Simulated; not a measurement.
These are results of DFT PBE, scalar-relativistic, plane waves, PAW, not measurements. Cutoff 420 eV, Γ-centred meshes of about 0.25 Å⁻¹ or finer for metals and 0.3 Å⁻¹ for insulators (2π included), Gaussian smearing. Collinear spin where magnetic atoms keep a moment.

All energies are static (0 K, no zero-point motion).

Compare these two cells of Ti4As2Se, each relaxed at this level.

A. (no moments)

```xyz
7
Lattice="1.7936 1.0356 11.3722 -1.7936 1.0356 11.3722 0.0000 -2.0711 11.3722" Properties=species:S:1:pos:R:3 pbc="T T T"
Ti    0.0000    0.0000   24.4270
Ti    0.0000    0.0000    9.6897
Ti    0.0000    0.0000    4.5730
Ti    0.0000    0.0000   29.5437
As    0.0000    0.0000   14.5341
As    0.0000    0.0000   19.5827
Se    0.0000    0.0000    0.0000
```

B. (no moments)

```xyz
7
Lattice="3.4046 0.0000 0.0000 -1.7023 2.9485 0.0000 0.0000 0.0000 12.3923" Properties=species:S:1:pos:R:3 pbc="T T T"
Ti    0.0000    1.9657    1.7517
Ti    1.7023    0.9828   10.6405
Ti    1.7023    0.9828    7.2774
Ti    0.0000    1.9657    5.1149
As    0.0000    0.0000    3.4218
As    0.0000    0.0000    8.9704
Se    0.0000    0.0000    0.0000
```

Question: Which form is favoured at zero pressure, and by what margin per atom?

Answer: B is lower, by 24 meV/atom. A has space group R-3m (No. 166), 18.1 Å³/atom and no gap on its mesh; B has space group P-3m1 (No. 164), 17.8 Å³/atom and no gap. In A, Ti on its first site is surrounded by 3 As at 2.55 Å and 3 Se at 2.67 Å; around As lie 6 Ti at 2.51–2.55 Å; Se has 6 Ti at 2.67 Å; 1 more site not described. In B, Ti on its first site is surrounded by 3 As at 2.58 Å, 3 Se at 2.63 Å and 7 Ti at 3.36–3.40 Å; As has 6 Ti at 2.58–2.59 Å; Se is surrounded by 6 Ti at 2.63 Å; 1 more site not described. Both come from trial cells of a structure search, whose lowest cell (I-42d, 16.3 Å³/atom) lies 184 meV/atom below the lower of the two.

For metals, differences of a few meV/atom aren't resolved. Trial moments fell under 0.15 μB along the way in R-3m and P-3m1; another start might hold them. Cells relaxed within their symmetry can be saddle points. Some types were kept out of the candidates beforehand, so the set may lack a known form.

Timing: 5 of the runs behind this (PBE cell relaxation; inputs of 7 to 14 atoms) took 2.8 to 32 min of wall time each (median 6.8 min), on one thread of Intel Xeon at 2.5 GHz (Skylake/Cascade Lake). Launch command: `dft run input.yaml --threads 1 --pin off --max-ram 2560MiB --backend cpu --events-out ev --progress --plain --runs-dir out`. The hosts were shared, and the program was a development build.
